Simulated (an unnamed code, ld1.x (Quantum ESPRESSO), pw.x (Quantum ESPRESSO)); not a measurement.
## scandium (Sc): does the TM potential hold in the solid?

```
Element                 : scandium
Generator               : ld1.x (Quantum ESPRESSO) 7.5
Type                    : norm-conserving Troullier–Martins (Kleinman–Bylander form)
Functional              : PBE
Relativity              : scalar-relativistic
Frozen core             : [Ar]
Valence charge          : 3
Reference configuration : 3d1 4s2 4p0
Partial waves           : 4s (bound): rc 3.20 bohr; 4p (bound, empty): rc 3.80 bohr; 3d (bound): rc 2.20 bohr
Local potential         : all-electron potential smoothed inside 4.36 bohr (lloc = -1)
Core correction         : a·sin(br)/r model core inside 1.20 bohr
```

Atomic tests: cutoffs needed: 40 Ry and 50 Ry (the cutoffs (Ry, on a coarse ladder) from which the occupation-weighted sum of valence levels, in a spherical-Bessel basis at the reference potential, stays within 10 and 1 mRy of its value at 400 Ry); ghost test: no extra level below or beside the all-electron valence levels (s, p, d, f tested) (spherical-Bessel basis up to 400 Ry, 20 bohr box); configuration tests: 3 of 7 tests not solved or not reliable.

Crystal test: bcc Sc in pw.x 7.5, no spin, 13³ k-points, Fermi–Dirac smearing 0.01 Ry, cutoffs 60/240 Ry. The lattice is a test structure that the element need not adopt, and mesh and smearing are coarse.

pw.x input:

```
&control
  calculation='scf', prefix='x', pseudo_dir='./', outdir='./tmp', tstress=.true., disk_io='none'
/
&system
  ibrav=0, nat=1, ntyp=1, ecutwfc=60, ecutrho=240, nbnd=8,
  occupations='smearing', smearing='fd', degauss=0.01
/
&electrons
  conv_thr=1e-09, mixing_beta=0.4, electron_maxstep=70
/
ATOMIC_SPECIES
Sc 1.0 Sc.UPF
CELL_PARAMETERS angstrom
  -1.84233498 1.84233498 1.84233498
  1.84233498 -1.84233498 1.84233498
  1.84233498 1.84233498 -1.84233498
ATOMIC_POSITIONS crystal
Sc 0.0000 0.0000 0.0000
K_POINTS automatic
13 13 13 0 0 0
```

```bash
pw.x < Sc.scf.in > Sc.scf.out
```

**Question.** How does the run end?

**Answer.** It converges; the pressure is 14.52 GPa against 0.01 GPa from all-electron LAPW. The largest radius (4.36 bohr) exceeds half the bond length (3.01 bohr), so the spheres overlap, which is one possible source of error among others. This is a poor potential for the solid. Atomic configuration tests: 3 of 7 tests not solved or not reliable. The log shows:

```
     number of Kohn-Sham states=            8
     kinetic-energy cutoff     =      60.0000  Ry
     charge density cutoff     =     240.0000  Ry
     scf convergence threshold =      1.0E-09
     Exchange-correlation= PBE
     number of k points=    84  Fermi-Dirac smearing, width (Ry)=  0.0100
     iteration #  1     ecut=    60.00 Ry     beta= 0.40
     total energy              =     -14.00956332 Ry
     estimated scf accuracy    <       0.00231590 Ry
     iteration #  2     ecut=    60.00 Ry     beta= 0.40
     total energy              =     -14.00974695 Ry
     estimated scf accuracy    <       0.00079967 Ry
     iteration #  3     ecut=    60.00 Ry     beta= 0.40
     total energy              =     -14.00975679 Ry
     estimated scf accuracy    <       0.00000895 Ry
     iteration #  4     ecut=    60.00 Ry     beta= 0.40
     c_bands:  1 eigenvalues not converged
     total energy              =     -14.00975826 Ry
     estimated scf accuracy    <       0.00000007 Ry
     iteration #  5     ecut=    60.00 Ry     beta= 0.40
     total energy              =     -14.00975830 Ry
     estimated scf accuracy    <       0.00000010 Ry
     iteration #  6     ecut=    60.00 Ry     beta= 0.40
     total energy              =     -14.00975832 Ry
     estimated scf accuracy    <          3.2E-09 Ry
     iteration #  7     ecut=    60.00 Ry     beta= 0.40
     the Fermi energy is     5.5609 ev
!    total energy              =     -14.00975832 Ry
     estimated scf accuracy    <          8.2E-11 Ry
     smearing contrib. (-TS)   =      -0.00964801 Ry
     The total energy is F=E-TS. E is the sum of the following terms:
     one-electron contribution =       3.36332128 Ry
     hartree contribution      =       0.04876230 Ry
     xc contribution           =     -12.70832764 Ry
     ewald contribution        =      -4.70386625 Ry
     convergence has been achieved in   7 iterations
          total   stress  (Ry/bohr**3)                   (kbar)     P=      145.21
     Message from routine punch:
     Nothing written, as per user request (disk_io='none')
```

One of the runs behind this took 1.3 s of wall time on one thread of Arm Neoverse V1. The machine was shared with other jobs, which can slow a run.
